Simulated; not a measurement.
# Piezoelectric tensor of HfTi2O6

Level of theory: DFT PBE, scalar-relativistic, plane waves, PAW. Cutoff 420 eV, 6×6×4 k-points (Γ-centred), fixed occupations. No spin polarisation.

Equilibrium structure at this level:
```yaml
crystal:
  lattice:
    - [5.17658, -2.90522, 0.03663]
    - [5.17658, 2.90522, 0.03663]
    - [-0.04817, 0.00000, 6.47525]
  atoms:
    - { symbol: Hf, position: [0.49979, 0.50021, 0.50000] }
    - { symbol: Ti, position: [0.50008, 0.99990, 0.16237] }
    - { symbol: Ti, position: [0.00010, 0.49992, 0.83763] }
    - { symbol: O, position: [0.78186, 0.78116, 0.00034] }
    - { symbol: O, position: [0.42149, 0.80084, 0.32510] }
    - { symbol: O, position: [0.80053, 0.42185, 0.67490] }
    - { symbol: O, position: [0.19916, 0.57851, 0.67490] }
    - { symbol: O, position: [0.57815, 0.19947, 0.32510] }
    - { symbol: O, position: [0.21884, 0.21814, 0.99966] }
```

The structure comes from a generated guess, relaxed at this level; another structure or a mixture of phases may lie lower. Spin–orbit coupling is left out, which matters for heavy elements.

Question: Give the relaxed-ion proper piezoelectric stress tensor e_iJ (C/m², Voigt columns xx yy zz yz xz xy).

Answer:
```
x    0.000  0.000  0.000  0.000  0.000  0.000
y   -0.004 -0.012 -0.015  0.000 -0.145  0.000
z    0.000  0.000  0.000  0.000  0.000 -0.041
```
Signs follow the orientation of the cell as given.

Question: With the elastic constants (GPa, Voigt order)
C11 = 95.5, C12 = 57.9, C13 = 67.3, C15 = -0.4, C22 = 94.8, C23 = 65.7, C25 = -0.7, C33 = 100.4, C35 = -0.8, C44 = 10.1, C55 = 7.9, C66 = 18.2 GPa; the others vanish.
find the strain coefficients d = e·C⁻¹ (pC/N).

Answer:
```
x     0.0   0.0   0.0   0.0   0.0   0.0
y     0.3  -0.2  -0.4   0.0 -18.3   0.0
z     0.0   0.0   0.0   0.0   0.0  -2.3
```

Timing: the PBE elastic-constant run behind this (9 atoms in its input) took 40 min of wall time on 4 threads of Arm Neoverse V1, with a peak memory of 1.1 GiB. Command: `dft run input.yaml --threads 4 --pin off --max-ram 8192MiB --backend cpu --events-out ev --progress --plain --runs-dir out`. The host was shared, and the program was a development build.
